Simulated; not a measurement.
Theory: DFT PBE, scalar-relativistic, plane waves, PAW. All cells share a 420 eV cutoff and Γ-centred k meshes spaced about 0.3 Å⁻¹ or finer (0.25 for metals, 2π included). These runs have no spin polarisation.

Temperature and zero-point effects are left out.

Two relaxed structures of MoS2:

A. Space group P6_3/mmc (No. 194), hexagonal, a = 3.185 Å, c = 14.987 Å. Mo is surrounded by 6 S at 2.41 Å; S has 3 Mo at 2.41 Å.

B. Space group P6_3/mmc (No. 194), hexagonal, a = 3.185 Å, c = 14.701 Å. Mo has 6 S at 2.41 Å; around S lie 3 Mo at 2.41 Å.

Problem. Which would you expect to be lower, and how large is the difference?

Solution. They are level within the accuracy (under 1 meV/atom apart). A has space group P6_3/mmc (No. 194), 21.9 Å³/atom and a gap of 1.46 eV on its mesh; B has the 2H molybdenite type, space group P6_3/mmc (No. 194), 21.5 Å³/atom and a gap of 1.43 eV. Both come from trial cells of a structure search. The part of the Crystallography Open Database at hand lists MoS2 in space groups No. 160, 166, 194, among them P6_3/mmc; no cell here was matched to those entries.

No dispersion correction is applied, so the spacing and binding between layers, chains or molecules are poorly described (P6_3/mmc at 21.9 Å³/atom, P6_3/mmc at 21.5 Å³/atom), and this can change margins and order among such cells. Kohn–Sham gaps at this level usually fall short of measured ones. Trial moments fell under 0.15 μB along the way in P6_3/mmc; another start might hold them. With atoms moved at random, A and B came back.

Wall-clock times, where recorded: PBE cell relaxation (4 runs, 6 atoms), 2.8 to 29 s each on one thread; PBE phonon run, 2.3 min on 3 threads. They ran on AMD EPYC 9R45 (Zen 5). Launch command of the longest: `dft run input.yaml --threads 3 --pin off --max-ram 7680MiB --backend cpu --events-out ev --progress --plain --runs-dir out`. This isn't a like-for-like benchmark. The hosts were shared, so the times are rough. The program was a development build.
